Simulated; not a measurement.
Start of a relaxation of BeZn3Se4:

Space group P-43m (No. 215). a = 5.343 Å, b = 5.343 Å, c = 5.343 Å, α = 90.00°, β = 90.00°, γ = 90.00°
| atom | site | symmetry | x | y | z |
| --- | --- | --- | --- | --- | --- |
| Be | 1a | -43m | 0.0000 | 0.0000 | 0.0000 |
| Zn | 3c | -42.m | 0.0000 | 0.5000 | 0.5000 |
| Se | 4e | .3m | 0.2527 | 0.7473 | 0.7473 |

Computed with DFT PBE, scalar-relativistic, plane waves, PAW. Cutoff 420 eV, Gaussian smearing, Γ-centred meshes. Cell and atoms relax first on a coarse mesh, the cell is then made exact in the group found at 0.06 to 0.08 Å, and last on a converged mesh; the steps can't lower the symmetry of their start. No spin polarisation.

A guess keeps its type if space group and coordination stay and the shape of the cell changes little (axis ratios within about 15 %, angles within 6°); the volume may change.

Question: Does this structure survive the relaxation?

Answer: It keeps its type. The symmetry stays P-43m (No. 215). The volume per atom grows by 14.7 %, from 19.1 to 21.9 Å³. The shortest distance goes from 2.31 Å (Zn–Se) to 2.28 Å (Be–Se). Counting neighbours within 15 % of an atom's shortest distance, the start has Be 4, Se 4, Zn 4 and the end Be 4, Se 4, Zn 4.

The zero of energy is the elements' standard structures at the same level; no fitted shifts are applied.

Question: At what energy does it end?

Answer: −0.716 eV/atom. It lies below the elements, which doesn't yet make it stable against other compounds or structures.

The last run used a 6×6×6 mesh for its 8-atom cell and Gaussian smearing of 0.02 eV. The reference form of Se is held partly by dispersion forces, which this level lacks. A later test with randomly moved atoms came back to the same energy, though modes that don't fit the test's cell weren't probed.

Of two of the runs behind this (PBE cell relaxation; inputs of 8 atoms), the shorter took 16 s of wall time and the longer 66 s, on one thread of Intel Xeon at 2.7 GHz. Launch command: `dft run input.yaml --threads 1 --pin off --max-ram 2560MiB --backend cpu --events-out ev --progress --plain --runs-dir out`. The hosts were shared with other jobs. The program was a development build.
